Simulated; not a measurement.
Convergence notes, G0W0 on InGaP2 (ordering on zincblende)

InGaP2 as one 4-atom ordering (P-4m2) on the zincblende lattice, relaxed with r2SCAN; one-shot G0W0 without spin-orbit coupling. Values at 0 K without nuclear motion; spin polarisation is off, and the phase may be a hypothetical one.

```yaml
crystal:
  lattice:
    - [4.00433, 0.00000, 0.00000]
    - [0.00000, 4.00433, 0.00000]
    - [0.00000, 0.00000, 5.71260]
  atoms:
    - { symbol: Ga, position: [0.00000, 0.00000, 0.00000] }
    - { symbol: P, position: [0.00000, 0.50000, 0.22865] }
    - { symbol: In, position: [0.50000, 0.50000, 0.50000] }
    - { symbol: P, position: [0.50000, 0.00000, 0.77135] }
```

Gaps are read over the mesh points alone. G0W0 here is at a finite number of bands, screening cutoff and k mesh, not at the basis limit.
```csv
start,potentials,frequency model,mesh,empty bands,screening cutoff (eV),Kohn-Sham gap (eV),G0W0 gap (eV),rough cost
PBE,PAW,contour deformation,4×4×2,148,80,0.92,1.54,60 core-seconds
PBE,PAW,contour deformation,4×4×2,344,140,0.92,1.52,5 core-minutes
PBE,PAW,contour deformation,4×4×2,632,210,0.92,1.46,19 core-minutes
HSE06,PAW,contour deformation,4×4×2,344,140,1.78,1.97,10 core-minutes
LDA,PAW,contour deformation,4×4×2,344,140,0.70,1.41,5 core-minutes
r2SCAN,PAW,contour deformation,4×4×2,344,140,1.36,1.78,6 core-minutes
PBE,PAW,Godby-Needs pole,4×4×2,344,140,0.92,1.57,5 core-minutes
PBE,PAW,contour deformation,6×6×4,148,80,0.92,1.60,8 core-minutes
PBE,norm-conserving,contour deformation,4×4×2,344,140,0.91,1.53,10 core-minutes
```

The quasiparticle gap on this mesh is 1.46 eV (direct at Γ), against 0.92 eV from PBE: +0.54 eV. Renormalisation factors Z lie between 0.72 and 0.77.

Raising bands and cutoff together moves the gap by -0.02 eV (80 to 140 eV), then -0.06 eV (140 to 210 eV); the last step is still large, so the basis limit isn't reached. Starting from HSE06 (1.78 eV against PBE's 0.92 eV) gives 1.97 eV, +0.45 eV from G0W0@PBE at the same screening cutoff. Starting from LDA (0.70 eV against PBE's 0.92 eV) gives 1.41 eV, -0.11 eV from G0W0@PBE at the same screening cutoff. Starting from r2SCAN (1.36 eV against PBE's 0.92 eV) gives 1.78 eV, +0.26 eV from G0W0@PBE at the same screening cutoff. The Godby-Needs plasmon pole differs from contour deformation by +0.05 eV. A 6×6×4 mesh in place of 4×4×2 changes the opening over PBE by +0.06 eV (the gap on the mesh by +0.06 eV). Norm-conserving potentials (wave cutoff 1088 eV against 420 eV) shift the quasiparticle gap by +0.01 eV and the PBE gap by -0.01 eV. On these meshes the dielectric constant comes out too large, which adds an error that these runs don't bound. r2SCAN runs take a wave cutoff of 500 eV.

With a shallow d shell on the cation, G0W0 converges slowly in bands and cutoff, so these values are in doubt.

Hardware for the timed runs behind this: 2 threads of Arm Neoverse V1. The hosts were shared with other jobs. The program was a development build.
